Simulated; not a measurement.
input.yaml

```yaml
crystal:
  lattice:
    - [0.0, 2.2947548018, 2.2947548018]
    - [2.2947548018, 0.0, 2.2947548018]
    - [2.2947548018, 2.2947548018, 0.0]
  atoms:
    - { symbol: Hf, position: [0.0, 0.0, 0.0] }
hamiltonian:
  xc: pbesol
  pseudopotentials:
    kind: paw
    paw:
      Hf: "pseudopotentials/Hf.paw"
basis:
  ecutwfc: 420
  fft_grid_basis: typed
kpoints:
  mp_grid: { grid: [14, 14, 14], shift: [0, 0, 0] }
magnetization:
  spin_polarized: false
scf:
  occupations: { method: fermi_dirac, width: 0.1 }
  lower_state_search: "off"
output:
  stress: true
  write_density: true
  write_potential: true
  elf: true
  volumetric_format: npy
```

Output

```
Warning: the record states the generating functional pbe (its physics header spells it `PBE`), which answers neither for hamiltonian.xc's functional nor for the pbesol family's — results may be inconsistent (PPs are generated against a specific XC)
Engine: dft, aarch64-unknown-linux-gnu
Pseudopotentials: kind: paw
Pseudopotential: Hf, paw, valence charge 26, recommended cutoff 420 eV (normal) 
Functional definition: PBEsol
  exchange = pbesol_x
  correlation = pbesol_c
Crystal: 1 atoms, lattice volume = 24.168 Å³
Basis set: ecut = 420 eV, 459 PW (Γ)
Bands: 17, of which v1, the nominal top of the filled ones, is band 13 counted from 1 (12 counted from 0)
Symmetry: 48 space group operations
Space group: Fm-3m (ITA 225), of the structure as read, at distance tolerance 2.9e-5 Å
k-points: 104 of 2744
Non-local potential: Hf, projectors of the file, l = 0: 3, l = 1: 2, l = 2: 2, l = 3: 3
PAW form: soft (Blöchl's): semilocal exchange-correlation on the pseudo side does not see the compensation charge
PAW frozen core: Hf, regenerated for the run's functional, and the local potential with it (the file was generated under x = pbe(κ = 0.804, μ = 0.2195149727645171), c = pbe(β = 0.06672455060314922))
PAW one-centre angular grid: Hf, 590 points (default); XC on 64 Gauss nodes
Initial density: superposition of atomic densities (neutral atoms: chi_scale 0, normalization atom), corrected by the library's trained network
Initial wavefunctions: pseudopotential atomic-orbital guess
Functional: x = pbesol(κ = 0.804, μ = 0.12345679012345678), c = pbesol(β = 0.046)
SCF iter   1: F=—  HF=-15597.892940 eV  |F-HF|=—  |Δ(HF+E_count)|=         —  Δρ=2.04e-3  dr2=4.48e-4  ethr=1.77e-3  ⟨swp⟩=4.7  Hψ=7433  notcnv=0
SCF iter   2: F=—  HF=-15597.893015 eV  |F-HF|=—  |Δ(HF+E_count)|=   7.45e-5  Δρ=1.25e-3  dr2=1.43e-4  ethr=1.72e-6  ⟨swp⟩=2.1  Hψ=3851  notcnv=0
SCF iter   3: F=—  HF=-15597.893085 eV  |F-HF|=—  |Δ(HF+E_count)|=   7.01e-5  Δρ=4.67e-4  dr2=3.49e-5  ethr=5.50e-7  ⟨swp⟩=2.2  Hψ=2875  notcnv=0
SCF iter   4: F=—  HF=-15597.893082 eV  |F-HF|=—  |Δ(HF+E_count)|=   2.96e-6  Δρ=8.82e-5  dr2=1.19e-6  ethr=1.34e-7  ⟨swp⟩=2.1  Hψ=2997  notcnv=0
SCF iter   5: F=—  HF=-15597.893082 eV  |F-HF|=—  |Δ(HF+E_count)|=   2.18e-7  Δρ=2.03e-5  dr2=6.57e-8  ethr=4.57e-9  ⟨swp⟩=2.1  Hψ=3141  notcnv=0
SCF iter   6: F=-15597.893082 eV  HF=-15597.893082 eV  |F-HF|=1.47e-8  |Δ(HF+E_count)|=   4.15e-8  Δρ=1.40e-5  dr2=3.22e-8  ethr=2.53e-10  ⟨swp⟩=8.4  Hψ=11442  notcnv=0
SCF 1 converged in 6 iterations: F = -15597.893082 eV  dr2 = 3.22e-8
SCF converged after 6 iterations
Free energy (F): -15597.893082 eV
Harris-Foulkes:  -15597.893082 eV  (|F-HF|=1.47e-8)
Internal energy: -15597.840118 eV  (E = F + TS)
E sigma→0 (E₀):  -15597.866600 eV
Entropy (-TS):   -0.052964 eV (-52.964 meV/atom)
Fermi energy:    17.946274 eV
--- Per-component energies (eV) ---
  E_band       = -13.392515
  E_kinetic    = 421.488979
  E_local      = -5280.442158  (includes V_loc(G=0)·N_el)
  E_nonlocal   = -1239.110528
  E_hartree    = 2464.126418
  E_xc         = -296.452997
  E_vxc        = -264.258069  (∫ρ·V_xc dr)
  E_paw        = -6806.549359  (= ΣΔE_a)
  E_vpaw       = 1420.689416  (= ΣTr[D̂ρ^β])
  E_aug_tail   = -0.000001  (compensation charges beyond the density's cutoff)
  E_ewald      = -4862.151563
  E_core_change = 1.251092  (= ΣΔE_core)
  E_smearing   = -0.052964  (= −TS)
  E_closure    = 0.000000  (closes the sum)
  Σ components = -15597.893082   (vs F -15597.893082, Δ=0.00e0)
--- Stress (GPa, compression-positive) ---
      -10.005800      -0.000000      -0.000000
        0.000000     -10.005800       0.000000
        0.000000       0.000000     -10.005800
  P = ⅓ Tr σ = -10.0058 GPa (-100.058 kbar)
--- Band table (eV; the first three rows and the last of 104) ---
  k-point 0: bands = ["-43.9500", "-12.2794", "-12.2794", "-12.2794", "6.0761", "6.0867", "6.0867", "6.0867", "6.1465", "6.1465", "6.1465", "10.9976", "19.2821", "19.2821", "19.2821", "21.7987", "21.7987"]
  k-point 1: bands = ["-43.9479", "-12.3121", "-12.2837", "-12.2837", "6.0780", "6.0863", "6.0882", "6.0882", "6.1437", "6.1437", "6.1466", "11.1608", "19.1210", "19.3608", "19.3608", "21.7190", "21.7190"]
  k-point 2: bands = ["-43.9418", "-12.4028", "-12.2957", "-12.2957", "6.0808", "6.0881", "6.0925", "6.0925", "6.1361", "6.1361", "6.1469", "11.6302", "18.7268", "19.5418", "19.5418", "21.5777", "21.5777"]
  k-point 103: bands = ["-43.8920", "-12.7311", "-12.6507", "-12.5147", "6.0949", "6.0983", "6.1008", "6.1107", "6.1126", "6.1140", "6.1382", "16.2442", "17.1907", "17.9864", "20.4007", "24.2829", "26.0236"]
```

Run time: the PBEsol equation of state behind this took 1.5 s on 2 threads of Arm Neoverse V2. The host was shared, so the time is rough. The program was a development build.
